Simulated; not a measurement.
# What settings do to one calculation: W started on a Si site in rutile SiO2, 48 atoms, charge +2

unnamed code (PAW, plane waves), atoms fixed. The base input:

```yaml
crystal:
  lattice:
    - [8.388693, 0.000000, 0.000000]
    - [0.000000, 8.388693, 0.000000]
    - [0.000000, 0.000000, 5.357095]
  atoms:
    - { symbol: Si, position: [0.999573, 0.002562, 0.996322] }
    - { symbol: Si, position: [0.005826, 0.998615, 0.494617] }
    - { symbol: Si, position: [0.001558, 0.503112, 0.000915] }
    - { symbol: Si, position: [0.000904, 0.498220, 0.509359] }
    - { symbol: Si, position: [0.497046, 0.004711, 0.998936] }
    - { symbol: Si, position: [0.496309, 0.000732, 0.491815] }
    - { symbol: Si, position: [0.490573, 0.504423, 0.005427] }
    - { symbol: Si, position: [0.248398, 0.250754, 0.244251] }
    - { symbol: Si, position: [0.251716, 0.246721, 0.743479] }
    - { symbol: Si, position: [0.246966, 0.755014, 0.243029] }
    - { symbol: Si, position: [0.253784, 0.755148, 0.755791] }
    - { symbol: Si, position: [0.748826, 0.243163, 0.255821] }
    - { symbol: Si, position: [0.756377, 0.250118, 0.741960] }
    - { symbol: Si, position: [0.752865, 0.753002, 0.254390] }
    - { symbol: Si, position: [0.754328, 0.747987, 0.758154] }
    - { symbol: W, position: [0.500549, 0.492492, 0.502784] }
    - { symbol: O, position: [0.155289, 0.158791, 0.997739] }
    - { symbol: O, position: [0.158550, 0.140361, 0.496830] }
    - { symbol: O, position: [0.143716, 0.647527, 0.995734] }
    - { symbol: O, position: [0.157749, 0.643701, 0.496147] }
    - { symbol: O, position: [0.641858, 0.149218, 0.988796] }
    - { symbol: O, position: [0.659029, 0.161890, 0.501571] }
    - { symbol: O, position: [0.658285, 0.653978, 0.991316] }
    - { symbol: O, position: [0.656032, 0.655467, 0.497385] }
    - { symbol: O, position: [0.351895, 0.349282, 0.997243] }
    - { symbol: O, position: [0.349822, 0.345024, 0.504582] }
    - { symbol: O, position: [0.351418, 0.837430, 0.992984] }
    - { symbol: O, position: [0.351268, 0.847560, 0.524215] }
    - { symbol: O, position: [0.846801, 0.355334, 0.999164] }
    - { symbol: O, position: [0.847232, 0.351161, 0.491559] }
    - { symbol: O, position: [0.851235, 0.853264, 0.009352] }
    - { symbol: O, position: [0.850516, 0.849162, 0.499195] }
    - { symbol: O, position: [0.089801, 0.399184, 0.248130] }
    - { symbol: O, position: [0.107096, 0.398149, 0.749967] }
    - { symbol: O, position: [0.106756, 0.898906, 0.249301] }
    - { symbol: O, position: [0.105356, 0.903619, 0.743930] }
    - { symbol: O, position: [0.610492, 0.403000, 0.242635] }
    - { symbol: O, position: [0.591607, 0.400548, 0.754156] }
    - { symbol: O, position: [0.600146, 0.896216, 0.239203] }
    - { symbol: O, position: [0.598599, 0.902568, 0.762313] }
    - { symbol: O, position: [0.405441, 0.092689, 0.249738] }
    - { symbol: O, position: [0.399226, 0.090179, 0.760058] }
    - { symbol: O, position: [0.403642, 0.601013, 0.251648] }
    - { symbol: O, position: [0.398187, 0.597698, 0.743893] }
    - { symbol: O, position: [0.897496, 0.094476, 0.242273] }
    - { symbol: O, position: [0.910502, 0.095881, 0.745880] }
    - { symbol: O, position: [0.899877, 0.595153, 0.254501] }
    - { symbol: O, position: [0.905073, 0.595284, 0.743641] }
  symmetry: { detect: false }
kpoints:
  mp_grid: { grid: [1, 1, 1], shift: [0.25, 0.25, 0.25] }
hamiltonian:
  xc: pbesol
total_charge: 2
scf:
  occupations: { method: fermi_dirac, width: 0.01 }
output:
  forces: true
  eigenvalues: true
  populations: true
  charged_corrections: { epsilon: 11 }
  eigenstates: { kpoints: [[0.25, 0.25, 0.25]], e_range: [-6.0, 6.0], localisation: true }
  write_density: true
  write_potential: true
  elf: true
  volumetric_format: npy
```

Command:

```sh
dft run in.yaml --threads 8 --pin off --max-ram 13300MiB --runs-dir r --events-out ev --progress --plain
```

It converged in 8 iterations and 2.8 s of wall time on 8 threads of an EPYC 9R45 processor, on a host shared with other runs; peak host memory 0.91 GiB; largest force component 4.75 eV/Å. The cutoff was the default, 420 eV. The base isn't a converged reference: it has few k points, and its atoms are unrelaxed. Each run below changes the keys shown and caps the iterations.

| run | changed | ending | iterations | free energy less the base (meV per atom) | rms change of forces (eV/Å) | change of pressure (GPa) | wall time (s, shared host) |
| --- | --- | --- | --- | --- | --- | --- | --- |
| 1 | max_iter 6, accuracy low | not converged | – | – | – | – | – |
| 2 | max_iter 14 | converged | 8 | 0.0 | 0.000 | – | 1.2 CPU |
| 3 | accuracy low (cutoff and grids as in the base), max_iter 50 | converged | 8 | 0.0 | 0.000 | – | 1.6 CPU |
| 4 | accuracy high, ecutrho_ratio 6, max_iter 90, k points the single k point (½, ½, ½) | converged | 10 | -101.2 | 0.212 | – | 1 CPU |
| 5 | max_iter 100, total_charge 1 | converged | 8 | other zero | 0.944 | – | 1.1 CPU |
| 6 | ecutrho_ratio 3, xc_grid 2 (2 is the default), max_iter 70, total_charge 1 | converged | 8 | other zero | 0.944 | – | 1.1 CPU |

«Other zero»: another functional, charge or dispersion term moves the zero of energy, so the difference says nothing of accuracy.

**Question.** Which changes leave the result alone, and which of the same physical model moves the forces most?

**Answer.** The forces move by under 0.002 eV/Å in runs 2, 3. Run 4 (accuracy high, ecutrho_ratio 6, max_iter 90, k points the single k point (½, ½, ½)) moves them most among the runs with the same functional, charge and dispersion term, by 0.212 eV/Å.

**Question.** Why did some runs give no result?

**Answer.** - run 1: did not converge after 6 iterations: dr2 = 3.33e-6 (threshold 1.00e-7), under the density mixer `msr1`, which `scf.mixing.algorithm: auto` chose by the deck's other keys (type `scf.mixing.algorithm: msr1` to keep it);
